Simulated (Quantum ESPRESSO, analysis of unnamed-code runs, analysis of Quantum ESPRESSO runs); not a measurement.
# Local vibrational mode of the Na-H pair in ZnO (PBE) (Quantum ESPRESSO), part 2 of 3

Aim: the local vibrational mode of the Na-H pair in ZnO, to be set beside the measurement. Set-up: PBE, GBRV 1.5 PBE, 72-site cell, PBE lattice, k: the zone centre alone, anharmonic cut along the mode. The model is a cell of 72 host atoms with Na put on another atom's site and H put in between. The frequencies come from force constants among the defect atom and its neighbours, with the masses of the isotopes named.

Quantum ESPRESSO 7.5; PBE, GBRV 1.5 PBE, 72-site cell, PBE lattice, k: the zone centre alone, anharmonic cut along the mode.

So far: The structure; Relaxation, charge 0.

**2. Relaxation, charge 0 (continued)**

Level of this step: Quantum ESPRESSO plane-wave DFT, PBE, GBRV 1.5 PBE potentials; relaxation of all atoms of a defect supercell (Quantum ESPRESSO).

Step by step (22 of 26):

| step | energy less that of the first step (eV) |
| --- | --- |
| 0 | 0.0000 |
| 1 | -0.8171 |
| 2 | -1.3343 |
| 4 | -1.6962 |
| 5 | -1.7667 |
| 6 | -1.8073 |
| 7 | -1.8218 |
| 8 | -1.8372 |
| 10 | -1.8638 |
| 11 | -1.8704 |
| 12 | -1.8768 |
| 13 | -1.8805 |
| 14 | -1.8835 |
| 15 | -1.8862 |
| 17 | -1.8900 |
| 18 | -1.8909 |
| 19 | -1.8914 |
| 20 | -1.8918 |
| 21 | -1.8921 |
| 23 | -1.8923 |
| 24 | -1.8923 |
| 25 | -1.8923 |

The atoms that moved most (Å):

| atom | dx | dy | dz | length |
| --- | --- | --- | --- | --- |
| O39 | 0.003 | 0.019 | 0.368 | 0.368 |
| H73 | -0.007 | -0.014 | 0.357 | 0.357 |
| Zn61 | 0.188 | 0.087 | 0.011 | 0.208 |
| Zn37 | -0.169 | 0.105 | 0.012 | 0.200 |
| Zn29 | 0.002 | -0.196 | 0.029 | 0.198 |
| O60 | 0.139 | 0.093 | -0.035 | 0.171 |
| O28 | 0.016 | -0.156 | -0.019 | 0.158 |
| Zn34 | 0.004 | 0.017 | 0.150 | 0.151 |

The atoms nearest to the centre after the run:

| atom | distance (Å) |
| --- | --- |
| O39 | 0.870 |
| Na38 | 1.417 |
| H73 | 1.858 |
| Zn61 | 2.402 |
| Zn29 | 2.404 |
| Zn37 | 2.407 |
| O60 | 2.987 |
| O28 | 2.988 |
| O36 | 2.990 |

Neighbours of the added atoms: H73: O39 0.99, Zn34 2.08, Zn37 2.22 Å.

**3. Atom Zn34 moved by 0.015 A along x**

Force constants come from the forces after small displacements; symmetry gives the rest. One such run is shown.

This step: Quantum ESPRESSO plane-wave DFT, PBE, GBRV 1.5 PBE potentials; single point of a defect supercell.

The input, pw.in:

```
&CONTROL
  calculation = 'scf'
  prefix = 'pwscf'
  outdir = './tmp'
  pseudo_dir = './pseudo'
  tprnfor = .true.
  disk_io = 'low'
/
&SYSTEM
  ibrav = 0
  nat = 73
  ntyp = 4
  ecutwfc = 45
  ecutrho = 360
  nbnd = 467
  occupations = 'smearing'
  smearing = 'fd'
  degauss = 0.00073499
  nosym = .true.
/
&ELECTRONS
  conv_thr = 1d-10
  electron_maxstep = 100
  mixing_beta = 0.5
/
ATOMIC_SPECIES
Zn    65.3800 zn_pbe_v1.uspp.F.UPF
O     15.9990 o_pbe_v1.2.uspp.F.UPF
Na    22.9898 na_pbe_v1.5.uspp.F.UPF
H      1.0080 h_pbe_v1.4.uspp.F.UPF
CELL_PARAMETERS angstrom
   9.8424224608    0.0000000000    0.0000000000
  -4.9212112304    8.5237879669    0.0000000000
   0.0000000000    0.0000000000   10.5930620368
ATOMIC_POSITIONS crystal
Zn     0.1111521955    0.2222508642    0.2489270752
Zn     0.2209881108    0.1106028032   -0.0000002888
[... 25 atom lines left out ...]
O      0.4354111015    0.2043802289    0.4367377161
Zn     0.4318640613    0.1973260811    0.7516481902
[... 1 atom line left out ...]
O      0.5572588126    0.1101482451    0.6871474804
[... 4 atom lines left out ...]
O      0.4353385813    0.5645468697    0.4367018172
Zn     0.4315439596    0.5681633559    0.7514291595
Na     0.5553607250    0.4444934906    0.5085176380
O      0.5552985593    0.4444490769    0.7243913247
[... 20 atom lines left out ...]
O      0.7954614152    0.5645020525    0.4367371073
Zn     0.8025379008    0.5679157337    0.7515684372
[... 1 atom line left out ...]
O      0.8895459310    0.4424092858    0.6870916923
[... 7 atom lines left out ...]
O      0.8896524422    0.7805023150    0.6871409780
[... 1 atom line left out ...]
H      0.5551562005    0.4450504044    0.8177327302
K_POINTS gamma
```

Launch:

```bash
OMP_NUM_THREADS=1 pw.x -in pw.in > pw.out
```

The program printed:

```text
[banner, memory and clock lines left out]
          URL

     gamma-point specific algorithms are used

     G-vector sticks info

     bravais-lattice index     =            0
     lattice parameter (alat)  =      18.5995  a.u.
     unit-cell volume          =    5997.2583 (a.u.)^3
     number of atoms/cell      =           73
     number of atomic types    =            4
     number of electrons       =       926.00
     number of Kohn-Sham states=          467
     kinetic-energy cutoff     =      45.0000  Ry
     charge density cutoff     =     360.0000  Ry
     scf convergence threshold =      1.0E-10
     mixing beta               =       0.5000
     number of iterations used =            8  plain     mixing
     Exchange-correlation=  SLA  PW   PBX  PBC
                           (   1   4   3   4   0   0   0)

     celldm(1)=  18.599483  celldm(2)=   0.000000  celldm(3)=   0.000000
     celldm(4)=   0.000000  celldm(5)=   0.000000  celldm(6)=   0.000000

     crystal axes: (cart. coord. in units of alat)
               a(1) = (   1.000000   0.000000   0.000000 )
               a(2) = (  -0.500000   0.866025   0.000000 )
               a(3) = (   0.000000   0.000000   1.076266 )

     reciprocal axes: (cart. coord. in units 2 pi/alat)
               b(1) = (  1.000000  0.577350 -0.000000 )
               b(2) = (  0.000000  1.154701  0.000000 )
               b(3) = (  0.000000 -0.000000  0.929139 )

     PseudoPot. # 1 for Zn read from file:
     zn_pbe_v1.uspp.F.UPF
     Pseudo is Ultrasoft, Zval = 20.0
     Generated by new atomic code, or converted to UPF format
     Using radial grid of  943 points,  6 beta functions with:
                l(1) =   0
                l(2) =   0
                l(3) =   1
                l(4) =   1
                l(5) =   2
                l(6) =   2
     Q(r) pseudized with  8 coefficients,  rinner =    1.100   1.100   1.100
                                                       1.100   1.100

     PseudoPot. # 2 for O  read from file:
     o_pbe_v1.2.uspp.F.UPF
     Pseudo is Ultrasoft + core correction, Zval =  6.0
     Generated by new atomic code, or converted to UPF format
     Using radial grid of  737 points,  5 beta functions with:
                l(1) =   0
                l(2) =   0
                l(3) =   1
                l(4) =   1
[...]
Q(r) pseudized with  8 coefficients,  rinner =    0.900   0.900   0.900
                                                       0.900   0.900

     PseudoPot. # 3 for Na read from file:
     na_pbe_v1.5.uspp.F.UPF
     Pseudo is Ultrasoft, Zval =  9.0
     Generated by new atomic code, or converted to UPF format
     Using radial grid of  819 points,  5 beta functions with:
[...]
l(3) =   1
                l(4) =   1
                l(5) =   2
     Q(r) pseudized with  8 coefficients,  rinner =    1.250   1.250   1.250
                                                       1.250   1.250

     PseudoPot. # 4 for H  read from file:
     h_pbe_v1.4.uspp.F.UPF
     Pseudo is Ultrasoft, Zval =  1.0
     Generated by new atomic code, or converted to UPF format
     Using radial grid of  615 points,  2 beta functions with:
                l(1) =   0
                l(2) =   0
     Q(r) pseudized with  8 coefficients,  rinner =    0.700

     atomic species   valence    mass     pseudopotential
     Zn               20.00    65.38000     Zn( 1.00)
     O                 6.00    15.99900     O ( 1.00)
     Na                9.00    22.98980     Na( 1.00)
     H                 1.00     1.00800     H ( 1.00)

     No symmetry found

   Cartesian axes

     site n.     atom                  positions (alat units)
         1        Zn     tau(   1) = (   0.0000268   0.1924749   0.2679117  )
         2        Zn     tau(   2) = (   0.1656867   0.0957848  -0.0000003  )
         3        O      tau(   3) = (   0.1658451   0.0960061   0.2012833  )
         4        O      tau(   4) = (  -0.0009038   0.1919764   0.4714168  )
         5        Zn     tau(   5) = (  -0.0013815   0.1916714   0.8065914  )
         6        Zn     tau(   6) = (   0.1662575   0.0951882   0.5334142  )
         7        O      tau(   7) = (   0.1641829   0.0953946   0.7395978  )
         8        O      tau(   8) = (  -0.0002523   0.1922179   1.0092574  )
         9        Zn     tau(   9) = (  -0.1667578   0.4810907   0.2679622  )
        10        Zn     tau(  10) = (  -0.0006865   0.3841430  -0.0000404  )
        11        O      tau(  11) = (  -0.0005393   0.3843079   0.2012447  )
        12        O      tau(  12) = (  -0.1668626   0.4813869   0.4703577  )
        13        Zn     tau(  13) = (  -0.1669401   0.4815147   0.8050673  )
        14        Zn     tau(  14) = (  -0.0012763   0.3851639   0.5332883  )
        15        O      tau(  15) = (  -0.0021552   0.3831753   0.7394796  )
        16        O      tau(  16) = (  -0.1667582   0.4811075   1.0082463  )
        17        Zn     tau(  17) = (  -0.3334343   0.7697024   0.2680498  )
        18        Zn     tau(  18) = (  -0.1667673   0.6734173  -0.0008912  )
        19        O      tau(  19) = (  -0.1667564   0.6735349   0.2013947  )
[...]
ethr =  9.80E-06,  avg # of iterations =  7.0

     total energy              =  -17415.76103019 Ry
     estimated scf accuracy    <       0.02159700 Ry

     iteration #  6     ecut=    45.00 Ry     beta= 0.50
     Davidson diagonalization with overlap
     ethr =  2.33E-06,  avg # of iterations =  7.0

     total energy              =  -17415.76093510 Ry
     estimated scf accuracy    <       0.00572227 Ry

     iteration #  7     ecut=    45.00 Ry     beta= 0.50
     Davidson diagonalization with overlap
     ethr =  6.18E-07,  avg # of iterations =  6.0

     total energy              =  -17415.76181583 Ry
     estimated scf accuracy    <       0.00039631 Ry

     iteration #  8     ecut=    45.00 Ry     beta= 0.50
     Davidson diagonalization with overlap
     ethr =  4.28E-08,  avg # of iterations =  3.0

     total energy              =  -17415.76193103 Ry
     estimated scf accuracy    <       0.00003864 Ry

     iteration #  9     ecut=    45.00 Ry     beta= 0.50
     Davidson diagonalization with overlap
     ethr =  4.17E-09,  avg # of iterations =  3.0

     total energy              =  -17415.76193435 Ry
     estimated scf accuracy    <       0.00001567 Ry

     iteration # 10     ecut=    45.00 Ry     beta= 0.50
     Davidson diagonalization with overlap
     ethr =  1.69E-09,  avg # of iterations =  2.0

     total energy              =  -17415.76193655 Ry
     estimated scf accuracy    <       0.00000090 Ry

     iteration # 11     ecut=    45.00 Ry     beta= 0.50
     Davidson diagonalization with overlap
     ethr =  9.72E-11,  avg # of iterations =  4.0

     total energy              =  -17415.76193690 Ry
     estimated scf accuracy    <       0.00000031 Ry

     iteration # 12     ecut=    45.00 Ry     beta= 0.50
     Davidson diagonalization with overlap
     ethr =  3.35E-11,  avg # of iterations =  2.0

     total energy              =  -17415.76193693 Ry
     estimated scf accuracy    <       0.00000004 Ry

     iteration # 13     ecut=    45.00 Ry     beta= 0.50
     Davidson diagonalization with overlap
     ethr =  4.11E-12,  avg # of iterations =  3.0

     total energy              =  -17415.76193695 Ry
     estimated scf accuracy    <          4.5E-09 Ry

     iteration # 14     ecut=    45.00 Ry     beta= 0.50
     Davidson diagonalization with overlap
     ethr =  4.84E-13,  avg # of iterations =  3.0

     total energy              =  -17415.76193695 Ry
     estimated scf accuracy    <          6.8E-10 Ry

     iteration # 15     ecut=    45.00 Ry     beta= 0.50
     Davidson diagonalization with overlap
     ethr =  1.00E-13,  avg # of iterations =  3.0

     total energy              =  -17415.76193695 Ry
     estimated scf accuracy    <          1.2E-10 Ry

     iteration # 16     ecut=    45.00 Ry     beta= 0.50
     Davidson diagonalization with overlap
     ethr =  1.00E-13,  avg # of iterations =  2.0

     End of self-consistent calculation

          k = 0.0000 0.0000 0.0000 ( 15280 PWs)   bands (ev):

  -115.7204-115.7105-115.7101-115.6394-115.3931-115.3930-115.3913-115.3210
  -115.3196-115.3194-115.3183-115.3167-115.3127-115.3099-115.3053-115.3040
  -115.2918-115.2911-115.2151-115.2139-115.2126-115.1937-115.1934-115.1926
  -115.1851-115.1555-115.0856-115.0826-115.0804-115.0345-115.0345-115.0336
  -115.0333-115.0332-115.0329 -69.9834 -69.9739 -69.9733 -69.8899 -69.8798
   -69.8789 -69.8725 -69.8629 -69.8619 -69.8355 -69.8322 -69.8288 -69.5994
   -69.5991 -69.5974 -69.5853 -69.5852 -69.5834 -69.5827 -69.5821 -69.5805
   -69.5211 -69.5194 -69.5180 -69.5171 -69.5166 -69.5165 -69.5159 -69.5150
   -69.5149 -69.5143 -69.5133 -69.5125 -69.5124 -69.5119 -69.5110 -69.5102
   -69.5098 -69.5084 -69.5054 -69.5047 -69.5045 -69.5035 -69.5017 -69.5011
   -69.4997 -69.4974 -69.4960 -69.4885 -69.4884 -69.4875 -69.4873 -69.4862
   -69.4862 -69.4143 -69.4132 -69.4118 -69.4097 -69.4092 -69.4084 -69.4081
   -69.4071 -69.4065 -69.3911 -69.3907 -69.3899 -69.3895 -69.3891 -69.3886
   -69.3883 -69.3882 -69.3881 -69.3873 -69.3784 -69.3783 -69.3656 -69.3445
   -69.3444 -69.2882 -69.2865 -69.2851 -69.2838 -69.2830 -69.2817 -69.2693
[...]
6.8534   6.8856   6.8881   6.9246   6.9345   6.9706   6.9767   6.9771
     7.0029   7.0255   7.0290   7.0405   7.0443   7.0462   7.1180   7.1767
     7.1816   7.1844   7.3201   7.3246   7.3251   7.3832   7.3851   7.4441
     7.5173   7.5196   7.6083   7.6087   7.6092   7.6679   7.6688   7.7774
     7.7777   7.7911   7.9187   7.9196   8.1037   8.2740   8.2741   8.9624
    11.5148  11.6189  12.2630

     the Fermi energy is     8.6077 ev

!    total energy              =  -17415.76193695 Ry
     estimated scf accuracy    <          4.6E-11 Ry
     smearing contrib. (-TS)   =      -0.00000000 Ry
     internal energy E=F+TS    =  -17415.76193695 Ry

     The total energy is F=E-TS. E is the sum of the following terms:
     one-electron contribution =  -14508.98302304 Ry
     hartree contribution      =    7625.72789362 Ry
     xc contribution           =   -1758.66568451 Ry
     ewald contribution        =   -8773.84112301 Ry

     convergence has been achieved in  16 iterations

     Forces acting on atoms (cartesian axes, Ry/au):

     atom    1 type  1   force =     0.00005159    0.00006625   -0.00005297
     atom    2 type  1   force =     0.00000151    0.00031968    0.00007618
     atom    3 type  2   force =     0.00004179   -0.00008547    0.00011566
     atom    4 type  2   force =    -0.00005003   -0.00002424    0.00001077
     atom    5 type  1   force =     0.00002913    0.00008457    0.00012631
     atom    6 type  1   force =     0.00003652    0.00000013   -0.00002295
     atom    7 type  2   force =     0.00012013    0.00000316   -0.00002532
     atom    8 type  2   force =    -0.00003073   -0.00011918   -0.00009171
     atom    9 type  1   force =     0.00015017   -0.00002894    0.00001700
     atom   10 type  1   force =     0.00078469    0.00019295   -0.00007662
[...]
atom   69 type  1   force =    -0.00012019    0.00000812    0.00006242
     atom   70 type  1   force =    -0.00003015   -0.00008779   -0.00005364
     atom   71 type  2   force =    -0.00000100   -0.00021482    0.00015005
     atom   72 type  2   force =     0.00021245   -0.00010382   -0.00005198
     atom   73 type  4   force =    -0.00044460   -0.00003855    0.00022034

     Total force =     0.005336     Total SCF correction =     0.000022
```

**4. Local vibrational modes**

Analysis of the runs above: force constants by central differences of Quantum ESPRESSO plane-wave DFT, PBE, GBRV 1.5 PBE potentials forces among the atoms nearest to a defect, the others at rest.

The modes with the largest weight on the probed atoms (the light atom of a pair), for the masses of each isotope. Modes of the displaced atoms (local only where they lie over the host's phonons):

| isotopes | mode (cm⁻¹) | share of the defect atoms |
| --- | --- | --- |
| H | 3611 | 0.943 |
| H | 706.1 | 0.975 |
| H | 704.4 | 0.956 |
| D | 2626 | 0.891 |
| D | 510 | 0.903 |
| D | 506.7 | 0.933 |

[end of part 2 of 3]

[Logs are printed without paths, hosts, clocks, repeated set-up lines and the standing remarks that a program may print on its own settings, such as how far it seeks lower states.]

[Hosts, paths, dates, database ids (printed as entryN), source tags and the programs' standing remarks are cut or masked in the printed files.]

[For some hosts the program warned that the k-mesh of the response run may be too coarse for force constants and the static dielectric constant; such warnings are not shown here.]
